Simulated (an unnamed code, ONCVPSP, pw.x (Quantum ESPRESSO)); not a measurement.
**pw.x on diamond Li: one setting changed**

Potential: optimised norm-conserving Vanderbilt (ONCV), ONCVPSP 4.0.1, PBEsol; core none, reference 1s2 2s1; waves: 1s+2s: rc 1.30 bohr, ncon 4, nbas 8, qcut 8.3 1/bohr, 2 projectors; p scattering state at 0.09 Ha: rc 1.25 bohr, ncon 4, nbas 8, qcut 6 1/bohr, 2 projectors, debl 3.6 Ha; d scattering state at 0.07 Ha: rc 1.30 bohr, ncon 3, nbas 7, qcut 8.3 1/bohr, 2 projectors, debl 3.4 Ha; local part: polynomial inside 1.15 bohr (lpopt 3, dvloc0 2 Ha); core correction: none.

The reference run (k-mesh 8³, cutoffs 80/320 Ry, Fermi–Dirac 0.01 Ry, mixing_beta 0.4, conv_thr 1e-9, no spin) gives -0.02 GPa at 25.938 Å³/atom, where all-electron LAPW gives -0.02 GPa. This run, with its own iteration cap, changes tot_charge to 3, a wrong or extreme entry chosen on purpose.

```
&control
  calculation='scf', prefix='x', pseudo_dir='./', outdir='./tmp', tstress=.true., disk_io='none'
/
&system
  ibrav=0, nat=2, ntyp=1, ecutwfc=80, ecutrho=320, nbnd=10,
  occupations='smearing', smearing='fd', degauss=0.01, tot_charge=3
/
&electrons
  conv_thr=1e-09, mixing_beta=0.4, electron_maxstep=70
/
ATOMIC_SPECIES
Li 1.0 Li.UPF
CELL_PARAMETERS angstrom
  0.00000000 2.96013939 2.96013939
  2.96013939 0.00000000 2.96013939
  2.96013939 2.96013939 0.00000000
ATOMIC_POSITIONS crystal
Li 0.0000 0.0000 0.0000
Li 0.2500 0.2500 0.2500
K_POINTS automatic
8 8 8 0 0 0
```

```bash
pw.x < Li.scf.in > Li.scf.out
```

**Question.** How does the run end?

**Answer.** It converges in 10 iterations; the free energy moves by +25.56 eV/atom and the pressure by -32.42 GPa. The cell is charged against a uniform background, so energy and pressure depend on the zero of the potential and are not those of the crystal.

```
Message from routine setup:
     using ibrav=0 with symmetry is DISCOURAGED, use correct ibrav instead
     lattice parameter (alat)  =       7.9109  a.u.
     unit-cell volume          =     350.0766 (a.u.)^3
     number of electrons       =         3.00
     number of Kohn-Sham states=           10
     kinetic-energy cutoff     =      80.0000  Ry
     charge density cutoff     =     320.0000  Ry
     scf convergence threshold =      1.0E-09
     Exchange-correlation= PBESOL
     number of k points=    29  Fermi-Dirac smearing, width (Ry)=  0.0100
     iteration #  1     ecut=    80.00 Ry     beta= 0.40
     total energy              =     -25.00714135 Ry
     estimated scf accuracy    <       0.66589648 Ry
     iteration #  2     ecut=    80.00 Ry     beta= 0.40
     total energy              =     -24.86847652 Ry
     estimated scf accuracy    <       0.21813026 Ry
     iteration #  3     ecut=    80.00 Ry     beta= 0.40
     total energy              =     -24.88078172 Ry
     estimated scf accuracy    <       0.00064900 Ry
     iteration #  4     ecut=    80.00 Ry     beta= 0.40
     total energy              =     -24.88081140 Ry
     estimated scf accuracy    <       0.00027089 Ry
     iteration #  5     ecut=    80.00 Ry     beta= 0.40
     total energy              =     -24.88078521 Ry
     estimated scf accuracy    <       0.00005359 Ry
     iteration #  6     ecut=    80.00 Ry     beta= 0.40
     total energy              =     -24.88078768 Ry
     estimated scf accuracy    <       0.00000707 Ry
     iteration #  7     ecut=    80.00 Ry     beta= 0.40
     total energy              =     -24.88078777 Ry
     estimated scf accuracy    <       0.00000004 Ry
     iteration #  8     ecut=    80.00 Ry     beta= 0.40
     total energy              =     -24.88078779 Ry
     estimated scf accuracy    <       0.00000009 Ry
     iteration #  9     ecut=    80.00 Ry     beta= 0.40
     total energy              =     -24.88078779 Ry
     estimated scf accuracy    <          3.6E-09 Ry
     iteration # 10     ecut=    80.00 Ry     beta= 0.40
     the Fermi energy is   -57.1377 ev
!    total energy              =     -24.88078779 Ry
     estimated scf accuracy    <          3.6E-10 Ry
     smearing contrib. (-TS)   =      -0.02247742 Ry
     The total energy is F=E-TS. E is the sum of the following terms:
     one-electron contribution =     -16.85402265 Ry
     hartree contribution      =       4.75549241 Ry
     xc contribution           =      -4.09291230 Ry
     ewald contribution        =      -8.66686784 Ry
     convergence has been achieved in  10 iterations
          total   stress  (Ry/bohr**3)                   (kbar)     P=     -324.37
     Message from routine punch:
     Nothing written, as per user request (disk_io='none')
```

The run took about 12 s on one core of a shared host (Intel(R) Xeon(R) 6975P-C, 192 threads, 1512 GiB, load 46).

The version of Quantum ESPRESSO was 7.5.
